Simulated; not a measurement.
**LuAu (CsCl type): a single-point run**

The task is a single-point run on LuAu (CsCl type). The structure is shown as the input types it.

Method: DFT r2SCAN, scalar-relativistic, plane waves, PAW.

1 further run of the same task is left out (it didn't finish).

## (1) The system as given

Symmetry: Pm-3m, No. 221, cubic system. The conventional cell has a = 3.505 Å, b = 3.505 Å, c = 3.505 Å, α = 90.00°, β = 90.00°, γ = 90.00°. Around Lu (site symmetry m-3m) lie 8 Au at 3.04 Å. Around Au (site symmetry m-3m) lie 8 Lu at 3.04 Å.

Structure file:

```xyz
2
Lattice="3.5053 0.0000 0.0000 0.0000 3.5053 0.0000 0.0000 0.0000 3.5053" Properties=species:S:1:pos:R:3 pbc="T T T"
Lu    0.0000    0.0000    0.0000
Au    1.7527    1.7527    1.7527
```

## (2) The run

input.yaml

```yaml
crystal:
  lattice:
    - [3.5053325704, 0.0, 0.0]
    - [0.0, 3.5053325704, 0.0]
    - [0.0, 0.0, 3.5053325704]
  atoms:
    - { symbol: Lu, position: [0.0, 0.0, 0.0] }
    - { symbol: Au, position: [0.5, 0.5, 0.5] }
basis:
  ecutwfc: 500
  ecutrho_ratio: 4
kpoints:
  mp_grid: { grid: [10, 10, 10] }
hamiltonian:
  xc: r2scan
scf:
  occupations: { method: gaussian, width: 0.05 }
  mixing: { algorithm: anderson, beta: 0.005, ndim: 1 }
  max_iter: 75
output:
  forces: true
  stress: true
```

The run is started by

```
$ dft run input.yaml --threads 2 --pin off --max-ram 2662MiB --backend cpu --events-out ev --progress --plain --runs-dir out
```

**Question.** How will this run end, and is anything wrong with its input?

The program finished normally. Convergence says nothing about whether the input makes sense.

Look at the input: scf.mixing.algorithm is anderson; scf.mixing.beta is 0.005; scf.mixing.ndim is 1. What could go wrong: mixing too weak. The residual crept for many cycles and then fell at once, which so weak a step can't do by itself: the program changed its mixing. Several mixing settings were changed at once, so this run can't tell how much each is to blame.

The test: delete scf.mixing.algorithm, scf.mixing.beta and scf.mixing.ndim (the default then holds).

Cost: of two timed runs behind this (inputs of 2 atoms), the shorter took 4.7 s of wall time and the longer 27 s, on 2 threads of Arm Neoverse V2. For example: r2SCAN single point, 4.7 s. The hosts were shared, and the program was a development build.
